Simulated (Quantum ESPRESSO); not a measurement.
# ZnO (P6_3mc): phonons against volume, part 3 of 9

Which modes of ZnO drive its thermal expansion?

Quantum ESPRESSO 7.5; DFT LDA, scalar-relativistic, plane waves, GBRV ultrasoft pseudopotentials.

So far. Step 2 (Probe on a coarse mesh): The start is under -6.6 GPa at this level and looks like an insulator or semiconductor on this mesh. Step 3 (Relaxation): After the last step pw.x solved the final cell once more on a basis chosen for it, which moves the energy without moving the atoms.

## Step 4: Ground state at this cell

A tight ground state at this cell gives the energy of this member; its pressure is the stress at this cutoff, which can carry an offset from the finite basis.

scf.in reads:

```
 &control
    calculation='scf',
    prefix='x',
    outdir='./tmp',
    pseudo_dir='./pseudo',
    tprnfor=.true.,
    tstress=.true.,
 /
 &system
    ibrav=0,
    nat=4,
    ntyp=2,
    ecutwfc=45.0,
    ecutrho=270.0,
    occupations='fixed',
    nbnd=28,
 /
 &electrons
    conv_thr=1.0d-12,
    mixing_beta=0.7,
    electron_maxstep=100,
 /
ATOMIC_SPECIES
 Zn     65.3800  Zn.upf
 O      15.9990  O.upf
CELL_PARAMETERS angstrom
     3.189476992    0.000000000    0.000000000
    -1.594738496    2.762168100    0.000000000
     0.000000000    0.000000000    5.156310289
ATOMIC_POSITIONS crystal
 Zn     0.333333333   0.666666667   0.500296510
 Zn     0.666666667   0.333333333   0.000296510
 O      0.666666667   0.333333333   0.378713490
 O      0.333333333   0.666666667   0.878713490
K_POINTS automatic
 10 10 6 0 0 0
```

Launch:

```bash
$ OMP_NUM_THREADS=1 mpirun -n 8 pw.x -nk 8 -in scf.in > scf.out
```

The program printed:

```text
[banner, memory and clock lines left out]
Program PWSCF v.7.5

     Message from routine setup:
     using ibrav=0 with symmetry is DISCOURAGED, use correct ibrav instead

     G-vector sticks info

     bravais-lattice index     =            0
     lattice parameter (alat)  =       6.0272  a.u.
     unit-cell volume          =     306.5528 (a.u.)^3
     number of atoms/cell      =            4
     number of atomic types    =            2
     number of electrons       =        52.00
     number of Kohn-Sham states=           28
     kinetic-energy cutoff     =      45.0000  Ry
     charge density cutoff     =     270.0000  Ry
     scf convergence threshold =      1.0E-12
     mixing beta               =       0.7000
     number of iterations used =            8  plain     mixing
     Exchange-correlation= SLA  PZ   NOGX NOGC
                           (   1   1   0   0   0   0   0)

     celldm(1)=   6.027238  celldm(2)=   0.000000  celldm(3)=   0.000000
     celldm(4)=   0.000000  celldm(5)=   0.000000  celldm(6)=   0.000000

     crystal axes: (cart. coord. in units of alat)
               a(1) = (   1.000000   0.000000   0.000000 )
               a(2) = (  -0.500000   0.866025   0.000000 )
               a(3) = (   0.000000   0.000000   1.616663 )

     reciprocal axes: (cart. coord. in units 2 pi/alat)
               b(1) = (  1.000000  0.577350 -0.000000 )
               b(2) = (  0.000000  1.154701  0.000000 )
               b(3) = (  0.000000 -0.000000  0.618558 )

     PseudoPot. # 1 for Zn read from file:
     ./pseudo/Zn.upf
     Pseudo is Ultrasoft, Zval = 20.0
     Using radial grid of  943 points,  6 beta functions with:
                l(1) =   0
                l(2) =   0
                l(3) =   1
                l(4) =   1
                l(5) =   2
                l(6) =   2
     Q(r) pseudized with  8 coefficients,  rinner =    1.100   1.100   1.100
                                                       1.100   1.100

     PseudoPot. # 2 for O  read from file:
     ./pseudo/O.upf
     Pseudo is Ultrasoft + core correction, Zval =  6.0
     Using radial grid of  737 points,  5 beta functions with:
                l(1) =   0
                l(2) =   0
                l(3) =   1
                l(4) =   1
                l(5) =   2
     Q(r) pseudized with  8 coefficients,  rinner =    0.900   0.900   0.900
                                                       0.900   0.900

     atomic species   valence    mass     pseudopotential
     Zn               20.00    65.38000     Zn( 1.00)
     O                 6.00    15.99900     O ( 1.00)

     12 Sym. Ops. (no inversion) found ( 6 have fractional translation)

   Cartesian axes

     site n.     atom                  positions (alat units)
         1        Zn     tau(   1) = (  -0.0000000   0.5773503   0.8088110  )
         2        Zn     tau(   2) = (   0.5000000   0.2886751   0.0004794  )
         3        O      tau(   3) = (   0.5000000   0.2886751   0.6122522  )
         4        O      tau(   4) = (  -0.0000000   0.5773503   1.4205838  )

     number of k points=    56
                       cart. coord. in units 2pi/alat
        k(    1) = (   0.0000000   0.0000000   0.0000000), wk =   0.0033333
        k(    2) = (   0.0000000   0.0000000   0.1030930), wk =   0.0066667
        k(    3) = (   0.0000000   0.0000000   0.2061860), wk =   0.0066667
        k(    4) = (   0.0000000   0.0000000  -0.3092790), wk =   0.0033333
        k(    5) = (   0.0000000   0.1154701   0.0000000), wk =   0.0200000
        k(    6) = (   0.0000000   0.1154701   0.1030930), wk =   0.0400000
        k(    7) = (   0.0000000   0.1154701   0.2061860), wk =   0.0400000
        k(    8) = (   0.0000000   0.1154701  -0.3092790), wk =   0.0200000
        k(    9) = (   0.0000000   0.2309401   0.0000000), wk =   0.0200000
        k(   10) = (   0.0000000   0.2309401   0.1030930), wk =   0.0400000
        k(   11) = (   0.0000000   0.2309401   0.2061860), wk =   0.0400000
        k(   12) = (   0.0000000   0.2309401  -0.3092790), wk =   0.0200000
        k(   13) = (   0.0000000   0.3464102   0.0000000), wk =   0.0200000
        k(   14) = (   0.0000000   0.3464102   0.1030930), wk =   0.0400000
        k(   15) = (   0.0000000   0.3464102   0.2061860), wk =   0.0400000
        k(   16) = (   0.0000000   0.3464102  -0.3092790), wk =   0.0200000
[...]
k(   49) = (   0.2000000   0.5773503   0.0000000), wk =   0.0200000
        k(   50) = (   0.2000000   0.5773503   0.1030930), wk =   0.0400000
        k(   51) = (   0.2000000   0.5773503   0.2061860), wk =   0.0400000
        k(   52) = (   0.2000000   0.5773503  -0.3092790), wk =   0.0200000
        k(   53) = (   0.3000000   0.5196152   0.0000000), wk =   0.0200000
        k(   54) = (   0.3000000   0.5196152   0.1030930), wk =   0.0400000
        k(   55) = (   0.3000000   0.5196152   0.2061860), wk =   0.0400000
        k(   56) = (   0.3000000   0.5196152  -0.3092790), wk =   0.0200000

     Dense  grid:    23031 G-vectors     FFT dimensions: (  32,  32,  54)

     Smooth grid:    12479 G-vectors     FFT dimensions: (  25,  25,  48)

     Check: negative core charge=   -0.000003

     Initial potential from superposition of free atoms

     starting charge      51.9998, renormalised to      52.0000
     Starting wfcs are   34 randomized atomic wfcs

     per-process dynamical memory:    26.3 Mb

     Self-consistent Calculation

     iteration #  1     ecut=    45.00 Ry     beta= 0.70
     Davidson diagonalization with overlap
     ethr =  1.00E-02,  avg # of iterations =  2.0

     total energy              =    -986.78141243 Ry
     estimated scf accuracy    <       0.81005414 Ry

     iteration #  2     ecut=    45.00 Ry     beta= 0.70
     Davidson diagonalization with overlap
     ethr =  1.56E-03,  avg # of iterations =  3.6

     total energy              =    -986.93797072 Ry
     estimated scf accuracy    <       1.38544060 Ry

     iteration #  3     ecut=    45.00 Ry     beta= 0.70
     Davidson diagonalization with overlap
     ethr =  1.56E-03,  avg # of iterations =  2.0

     total energy              =    -987.19339134 Ry
     estimated scf accuracy    <       0.00732708 Ry

     iteration #  4     ecut=    45.00 Ry     beta= 0.70
     Davidson diagonalization with overlap
     ethr =  1.41E-05,  avg # of iterations =  4.5

     total energy              =    -987.19623706 Ry
     estimated scf accuracy    <       0.00344573 Ry

     iteration #  5     ecut=    45.00 Ry     beta= 0.70
     Davidson diagonalization with overlap
     ethr =  6.63E-06,  avg # of iterations =  2.0

[...]
4.6032   4.6032   4.6032   4.6032   6.8517   6.8517   8.7502   8.7502
     8.7502   8.7502  12.6637  12.6637

          k = 0.0000 0.1155 0.0000 (  1579 PWs)   bands (ev):

  -113.5092-113.5089 -68.1730 -68.1694 -68.1686 -68.1684 -68.1679 -68.1677
    -8.9397  -8.1236   3.0703   3.1729   3.1866   3.2292   3.3561   3.4103
     4.4340   4.4573   4.7020   4.7355   4.9840   7.9320   8.1723   8.5625
     9.0001   9.0999  10.7252  14.8931

          k = 0.0000 0.1155 0.1031 (  1566 PWs)   bands (ev):

  -113.5091-113.5089 -68.1728 -68.1695 -68.1686 -68.1684 -68.1679 -68.1677
    -8.8881  -8.1814   3.0110   3.0624   3.1952   3.2186   3.3526   3.3879
     4.4602   4.4788   4.6914   4.7100   5.3174   7.9878   8.2357   8.2622
     8.9362   9.0392  11.1204  14.6134

          k = 0.0000 0.1155 0.2062 (  1572 PWs)   bands (ev):

  -113.5091-113.5090 -68.1721 -68.1702 -68.1684 -68.1683 -68.1681 -68.1679
    -8.7450  -8.3371   2.8683   2.9409   3.2221   3.2228   3.3113   3.3331
     4.5252   4.5339   4.6574   4.6670   6.0384   7.6056   8.1958   8.4081
     8.7301   8.8721  11.9834  13.9070

          k = 0.0000 0.1155-0.3093 (  1574 PWs)   bands (ev):

  -113.5090-113.5090 -68.1711 -68.1711 -68.1683 -68.1683 -68.1681 -68.1681
    -8.5442  -8.5442   2.8475   2.8475   3.2584   3.2584   3.2713   3.2713
     4.6008   4.6008   4.6022   4.6022   6.8515   6.8515   8.4535   8.4535
     8.6414   8.6414  12.9750  12.9750

          k = 0.0000 0.2309 0.0000 (  1577 PWs)   bands (ev):

  -113.5091-113.5089 -68.1727 -68.1694 -68.1693 -68.1687 -68.1687 -68.1679
[...]
8.7803   8.8890  11.8601  15.8553

          k = 0.0000 0.2309 0.1031 (  1581 PWs)   bands (ev):

  -113.5091-113.5089 -68.1726 -68.1698 -68.1692 -68.1687 -68.1687 -68.1679
[...]
8.7059   8.8183  12.0889  15.4572

          k = 0.0000 0.2309 0.2062 (  1576 PWs)   bands (ev):

  -113.5091-113.5089 -68.1719 -68.1705 -68.1690 -68.1687 -68.1685 -68.1681
[...]
8.3977   8.6236  12.7327  14.6114

          k = 0.0000 0.2309-0.3093 (  1576 PWs)   bands (ev):

  -113.5090-113.5090 -68.1713 -68.1713 -68.1688 -68.1688 -68.1683 -68.1683
[...]
8.3540   8.3540  13.6383  13.6383

          k = 0.0000 0.3464 0.0000 (  1573 PWs)   bands (ev):

  -113.5091-113.5089 -68.1723 -68.1700 -68.1698 -68.1696 -68.1690 -68.1681
[...]
8.4165   8.6104  13.0800  16.6472

          k = 0.0000 0.3464 0.1031 (  1566 PWs)   bands (ev):

  -113.5090-113.5089 -68.1722 -68.1702 -68.1698 -68.1693 -68.1689 -68.1681
[...]
8.4095   8.5285  13.1800  16.0790

          k = 0.0000 0.3464 0.2062 (  1571 PWs)   bands (ev):

  -113.5090-113.5089 -68.1719 -68.1709 -68.1696 -68.1693 -68.1687 -68.1683
[...]
8.2069   8.3027  13.5630  15.1841

          k = 0.0000 0.3464-0.3093 (  1572 PWs)   bands (ev):

  -113.5089-113.5089 -68.1714 -68.1714 -68.1694 -68.1694 -68.1686 -68.1686
[...]
7.9881   7.9881  14.2785  14.2785

          k = 0.0000 0.4619 0.0000 (  1565 PWs)   bands (ev):

[...]
k = 0.0000 0.4619 0.1031 (  1557 PWs)   bands (ev):

[...]
k = 0.0000 0.4619 0.2062 (  1555 PWs)   bands (ev):

[...]
k = 0.0000 0.4619-0.3093 (  1566 PWs)   bands (ev):

[...]
k = 0.0000-0.5774 0.0000 (  1578 PWs)   bands (ev):

[...]
k = 0.0000-0.5774 0.1031 (  1564 PWs)   bands (ev):

[...]
k = 0.0000-0.5774 0.2062 (  1552 PWs)   bands (ev):

[...]
k = 0.0000-0.5774-0.3093 (  1548 PWs)   bands (ev):

[...]
k = 0.1000 0.1732 0.0000 (  1573 PWs)   bands (ev):

[...]
k = 0.1000 0.1732-0.3093 (  1580 PWs)   bands (ev):

[...]
k = 0.1000 0.2887-0.3093 (  1564 PWs)   bands (ev):

[...]
k = 0.1000 0.4041-0.3093 (  1558 PWs)   bands (ev):

[...]
k = 0.1000 0.5196-0.3093 (  1556 PWs)   bands (ev):

[...]
k = 0.2000 0.3464-0.3093 (  1558 PWs)   bands (ev):

[...]
k = 0.2000 0.4619 0.1031 (  1555 PWs)   bands (ev):

[...]
k = 0.2000 0.4619 0.2062 (  1565 PWs)   bands (ev):

[...]
k = 0.2000 0.4619-0.3093 (  1554 PWs)   bands (ev):

[...]
k = 0.2000 0.5774 0.0000 (  1558 PWs)   bands (ev):

  -113.5089-113.5088 -68.1714 -68.1707 -68.1706 -68.1702 -68.1696 -68.1688
[...]
7.4045   7.7600  16.0184  16.7751

          k = 0.2000 0.5774 0.1031 (  1549 PWs)   bands (ev):

  -113.5089-113.5088 -68.1715 -68.1709 -68.1704 -68.1698 -68.1695 -68.1689
[...]
7.4086   7.7581  15.8338  16.6669

          k = 0.2000 0.5774 0.2062 (  1551 PWs)   bands (ev):

  -113.5089-113.5088 -68.1717 -68.1714 -68.1700 -68.1696 -68.1693 -68.1690
[...]
7.3796   7.8714  15.7088  16.3366

          k = 0.2000 0.5774-0.3093 (  1554 PWs)   bands (ev):

  -113.5089-113.5089 -68.1717 -68.1717 -68.1698 -68.1698 -68.1691 -68.1691
[...]
7.7850   7.7850  15.9118  15.9118

          k = 0.3000 0.5196 0.0000 (  1556 PWs)   bands (ev):

  -113.5089-113.5088 -68.1712 -68.1707 -68.1704 -68.1702 -68.1698 -68.1691
    -8.0572  -7.9515   3.0734   3.4198   3.5675   3.6970   4.0730   4.2407
     4.3507   4.4275   4.6392   4.6928   5.3049   5.3669   5.7005   6.7792
     7.3918   7.4173  16.3740  16.6585

          k = 0.3000 0.5196 0.1031 (  1555 PWs)   bands (ev):

  -113.5089-113.5088 -68.1713 -68.1710 -68.1702 -68.1699 -68.1696 -68.1692
    -8.0469  -7.9552   3.0903   3.3005   3.4479   3.6559   4.0067   4.0591
     4.3973   4.5352   4.7463   4.7835   5.3211   5.4637   5.6551   6.9652
     7.3069   7.5374  16.3719  16.6700

          k = 0.3000 0.5196 0.2062 (  1555 PWs)   bands (ev):

  -113.5089-113.5088 -68.1716 -68.1713 -68.1700 -68.1696 -68.1694 -68.1694
    -8.0210  -7.9679   3.0820   3.1014   3.2937   3.5272   3.9328   3.9548
     4.4569   4.5304   4.8788   5.0113   5.2523   5.4828   5.9077   6.8650
     7.4893   7.7816  16.4063  16.6525

          k = 0.3000 0.5196-0.3093 (  1564 PWs)   bands (ev):

  -113.5089-113.5089 -68.1716 -68.1716 -68.1698 -68.1698 -68.1694 -68.1694
    -7.9912  -7.9912   3.0167   3.0167   3.3727   3.3727   3.9202   3.9202
     4.4997   4.4997   5.0090   5.0090   5.3353   5.3353   6.3950   6.3950
     7.7987   7.7987  16.5349  16.5349

     highest occupied, lowest unoccupied level (ev):     9.1769    9.9840

!    total energy              =    -987.19667858 Ry
     estimated scf accuracy    <          2.4E-13 Ry

     The total energy is the sum of the following terms:
     one-electron contribution =    -792.17760775 Ry
     hartree contribution      =     418.11772493 Ry
     xc contribution           =     -97.71295326 Ry
     ewald contribution        =    -515.42384250 Ry

     convergence has been achieved in  13 iterations

     Forces acting on atoms (cartesian axes, Ry/au):

     atom    1 type  1   force =     0.00000000    0.00000000   -0.00000263
     atom    2 type  1   force =     0.00000000    0.00000000   -0.00000263
     atom    3 type  2   force =     0.00000000    0.00000000    0.00000263
     atom    4 type  2   force =     0.00000000    0.00000000    0.00000263

     Total force =     0.000005     Total SCF correction =     0.000000

     Computing stress (Cartesian axis) and pressure

          total   stress  (Ry/bohr**3)                   (kbar)     P=        1.34
   0.00000937  -0.00000000   0.00000000            1.38       -0.00        0.00
   0.00000000   0.00000937   0.00000000            0.00        1.38        0.00
   0.00000000   0.00000000   0.00000858            0.00        0.00        1.26

     XML data file, charge density, pseudopotentials, collected wavefunctions
```

Run time: 6 s. Hardware: 8 MPI ranks of Arm Neoverse V2, shared host; 48 s of CPU time.

Numbers from this step:

```yaml
pressure: 0.1340 GPa
```

On a basis chosen for the relaxed cell the pressure is 0.13 GPa, small enough for phonons.

[end of part 3 of 9]

[Logs are printed without paths, hosts, clocks, repeated set-up lines and the standing remarks that a program may print on its own settings, such as how far it seeks lower states.]

[Hosts, paths, dates, database ids (printed as entryN), source tags and the programs' standing remarks are cut or masked in the printed files.]

[A step with changed settings may run another functional than the one named; its input shows which.]

[Of the runs on displaced cells, only some may be shown.]
